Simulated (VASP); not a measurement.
Here is a VASP 6.6.1 calculation.

The input INCAR:

```
SYSTEM = GeSe
  PREC = Accurate
  ENCUT = 300
  EDIFF = 1E-7
  ISMEAR = 0
  SIGMA = 0.03
  LREAL = .False.
  LASPH = .True.
  NELM = 80
  ALGO = Normal
  ISIF = 3
  LWAVE = .False.
  LCHARG = .False.
  GGA = PE
  IBRION = 2
  NSW = 90
  EDIFFG = -0.005
```

KPOINTS

```
regular mesh
0
Gamma
  5 5 4
  0 0 0
```

The input POSCAR:

```
GeSe                                    
1.0
    1.9933808316      1.1508789587      3.4247273925
   -1.9933808316      1.1508789587      3.4247273925
   -0.0000000000     -2.3017579175      3.4247273925
  Ge              Se            
     1     1
Direct
     0.0061736441457141    0.0061736441457141    0.0061736441457141
     0.4728263558542923    0.4728263558542923    0.4728263558542923
```

Potentials or basis: VASP PAW PBE potentials, release 64 (Ge, Se).

Run with:

```sh
$ cat potpaw_PBE.64/Ge/POTCAR potpaw_PBE.64/Se/POTCAR > POTCAR
$ mpirun -np 1 vasp_std > vasp.out
```

Problem. Estimate the relaxed cell.

Solution. a = 4.137 Å, b = 4.137 Å, c = 4.137 Å, α = 57.59°, β = 57.59°, γ = 57.59°.

Problem. Predict the space group after relaxing (to 0.05 Å).

Solution. R3m (No. 160).

Final structure:
```cif
data_structure
_symmetry_space_group_name_H-M 'P 1'
_symmetry_Int_Tables_number 1
_cell_length_a 4.1367
_cell_length_b 4.1367
_cell_length_c 4.1367
_cell_angle_alpha 57.592
_cell_angle_beta 57.592
_cell_angle_gamma 57.592
_cell_volume 47.28
loop_
_atom_site_label
_atom_site_type_symbol
_atom_site_fract_x
_atom_site_fract_y
_atom_site_fract_z
_atom_site_occupancy
Ge1 Ge 0.00667 0.00667 0.00667 1
Se1 Se 0.47233 0.47233 0.47233 1
```

Caveat: the k mesh is coarse (spacing up to 0.48 Å⁻¹), so the values aren't converged.

Cost: the PBE cell relaxation behind this (2 atoms in its input) took 11 s of wall time on one MPI rank of Intel Xeon 6975P-C (Granite Rapids). The host was shared with other jobs, which can slow a run.
